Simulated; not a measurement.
Computed with an electronic-structure code, DFT PBE, scalar-relativistic, plane waves, PAW. Settings: cutoff 420 eV, Γ-centred meshes spaced at most about 0.3 Å⁻¹, and about 0.25 Å⁻¹ or finer for metals (2π included), Gaussian smearing. No spin polarisation.

Each guess is relaxed in cell and atoms at zero pressure, on a coarse mesh first where it starts far from rest and then on a converged one. The steps can't lower the symmetry of the start, but it can rise. Energies are static (0 K, no zero-point motion).

Two unrelaxed guesses for Be2S:

A.

```yaml
crystal:
  lattice:
    - [3.34442, 0.00000, 0.00000]
    - [0.00000, 3.34442, 0.00000]
    - [0.00000, 0.00000, 5.90596]
  atoms:
    - { symbol: Be, position: [0.00000, 0.00000, 0.00000] }
    - { symbol: Be, position: [0.50000, 0.50000, 0.00000] }
    - { symbol: Be, position: [0.50000, 0.00000, 0.67500] }
    - { symbol: Be, position: [0.00000, 0.50000, 0.32500] }
    - { symbol: S, position: [0.50000, 0.00000, 0.27500] }
    - { symbol: S, position: [0.00000, 0.50000, 0.72500] }
```

B.

```yaml
crystal:
  lattice:
    - [3.77021, 0.00000, 0.00000]
    - [-1.88511, 3.26510, 0.00000]
    - [0.00000, 0.00000, 3.37627]
  atoms:
    - { symbol: Be, position: [0.33333, 0.66667, 0.50000] }
    - { symbol: Be, position: [0.66667, 0.33333, 0.50000] }
    - { symbol: S, position: [0.00000, 0.00000, 0.00000] }
```

**Question.** Do they relax into the same structure? If not, which is lower?

**Answer.** No. A ends lower, by 0.63 eV/atom. A: P4/nmm at 11.0 Å³/atom → P4/nmm at 12.7 Å³/atom; B: P6/mmm at 13.9 Å³/atom → P6/mmm (AlB2 type) at 11.7 Å³/atom. Counting S atoms around Be (those within 1.25 times the shortest such distance or 1.15 times the sum of covalent radii; the shortest distance is added where it is long for a bond; a slash parts the counts of unlike sites), the end of A has Be 4/4 from 2.8 Å and the end of B has Be 6 from 2.6 Å. End of A. Conventional cell: a = 3.084 Å, c = 8.030 Å. Around Be on a site of symmetry -4m2 lie 4 Be at 2.18 Å and 4 Be at 2.38 Å; Be on a site of symmetry 4mm has 4 S at 2.24 Å and 4 Be at 2.38 Å; around S lie 4 Be at 2.24 Å. End of B. Conventional cell: a = 3.556 Å, c = 3.218 Å. Around Be lie 3 Be at 2.05 Å and 6 S at 2.61 Å; S has 12 Be at 2.61 Å.

Cells without such a test can be saddle points. Shaken at random and relaxed again, the end of B falls into a cell with space group P-4m2 (No. 115), 0.74 eV/atom lower, so it is a saddle point or a shallow minimum. Neither end is the lowest form computed: that has space group Pnma (No. 62) and lies 0.41 eV/atom below the better end. Even the lowest of the cells shown lies +0.07 eV/atom against the elements. Weakly bound directions are ill-defined at this level, which has no dispersion term (P4/nmm), and this can change margins and order among such cells. Some candidate types were left out of the draw beforehand, so a known form may be missing.
